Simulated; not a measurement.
Consider a crystal of BeCl2 in space group P6_3/mmc (No. 194), with Be on 4f; Cl on 2d and 6g. The guess for BeCl2 was made by a generator: 4-connected net, bridging atoms on its edges.

Method: DFT PBE, scalar-relativistic, plane waves, PAW. Cutoff 420 eV, Γ-centred mesh, Gaussian smearing, no spin polarisation.

Energies over the elements count from the elements' standard structures at the same level (Cl₂ as a molecule), with no fitted energy shifts.

Question: Predict the relaxed structure.

Answer:

Space group P6_3/mmc (No. 194). a = 6.635 Å, b = 6.635 Å, c = 10.828 Å, α = 90.00°, β = 90.00°, γ = 120.00°
```
atom  site  symmetry       x       y       z
  Be    4f       3m.  0.6667  0.3333  0.0625
  Cl    2d      -6m2  0.6667  0.3333  0.2500
  Cl    6g     .2/m.  0.5000  0.0000  0.0000
```

Be is surrounded by 4 Cl at 2.03 Å; around Cl on a site of symmetry -6m2 lie 2 Be at 2.03 Å; around Cl on a site of symmetry 2/m lie 2 Be at 2.03 Å. Another local minimum with the same sites may exist.

Question: Where does its energy lie, and is it a metal?

Answer: The formation energy is −1.248 eV/atom and the gap on the 6×6×2 mesh of the 12-atom cell is 5.16 eV. A negative formation energy is needed for stability but isn't enough: competing phases decide.

The last run used Gaussian smearing of 0.02 eV. Kohn–Sham gaps at this level usually fall short of measured ones. Symmetry constrained the relaxation, so the result can be a saddle point.

Wall time of the runs with 12 atoms in the input, where recorded: PBE single point, 27 s; PBE cell relaxation (2 runs), 1.7 to 5 min each. They ran on one thread of Intel Xeon at 2.5 GHz (Skylake/Cascade Lake). The times give a sense of scale, and aren't a controlled comparison. The hosts were shared with other jobs. The program was a development build.
